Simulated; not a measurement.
**SnO — 17O NMR of the central transition**

Cell: an entry of the Crystallography Open Database (COD), its atoms then relaxed with PBE in this cell.

```
CELL_PARAMETERS angstrom
2.50000 -2.86000 0.00000
2.50000 2.86000 0.00000
0.00000 0.00000 11.12000
ATOMIC_POSITIONS crystal
Sn 0.00006 0.99994 0.98582
Sn 0.99994 0.00006 0.48582
Sn 0.49968 0.50032 0.27117
Sn 0.50032 0.49968 0.77117
O 0.99981 0.50000 0.37851
O 0.00019 0.50000 0.87851
O 0.50000 0.00019 0.37851
O 0.50000 0.99981 0.87851
```

Atom numbers follow the list; atoms alike are taken as one site, whose name carries the number of the first.

Level of theory: DFT, PBEsol, plane waves and PAW, scalar-relativistic, 420 eV cutoff, Γ-centred 8×8×3 k-points, Fermi–Dirac smearing 0.02 eV.

17O has I = 5/2 and Q = -25.58 mb (Pyykkö 2018); at 28.2 T its Larmor frequency is ν₀ = 162.8 MHz. Only the quadrupole interaction is simulated: positions count from each site's isotropic chemical shift, and J coupling is left out, as are shift anisotropy and dipolar coupling, which fast spinning averages.

Q: What does the 17O spectrum (fast magic-angle spinning) show for each site?

A: 

```
site     first shell  C_Q (MHz)     η  P_Q (MHz)  δ_QIS (ppm)  breadth (kHz)
   O  4 Sn at 2.24 Å       3.09  0.42       3.18        -2.29          0.864
```

δ_QIS = −(ν_Q²/30ν₀²)[I(I+1) − 3/4](1 + η²/3) × 10⁶ ppm with ν_Q = 3|C_Q|/[2I(2I−1)]; it falls as 1/B₀² in ppm, and the breadth as 1/B₀ in kHz.

At this cell the PBEsol pressure is -1.4 GPa (principal stresses up to 10 GPa in size), so it isn't the equilibrium cell of PBEsol. The largest force is 0.3 eV/Å, so the atoms aren't at the calculated equilibrium and relaxing them would move these values. Without spin–orbit coupling (the program notes it for Sn) the gradients can shift by some per cent, and by up to a factor of two, as the program warns. The database positions were far from equilibrium, so the relaxed structure may not be the compound's real one.

Hardware: 1 thread of Intel Xeon 6975P-C (Granite Rapids) (x86_64; 16 cores open to the job, memory cap 3.0 GiB, no GPU), a shared host with a load of 0.5 a core. Wall time 19 s, CPU time 18 s, peak memory 0.52 GiB.
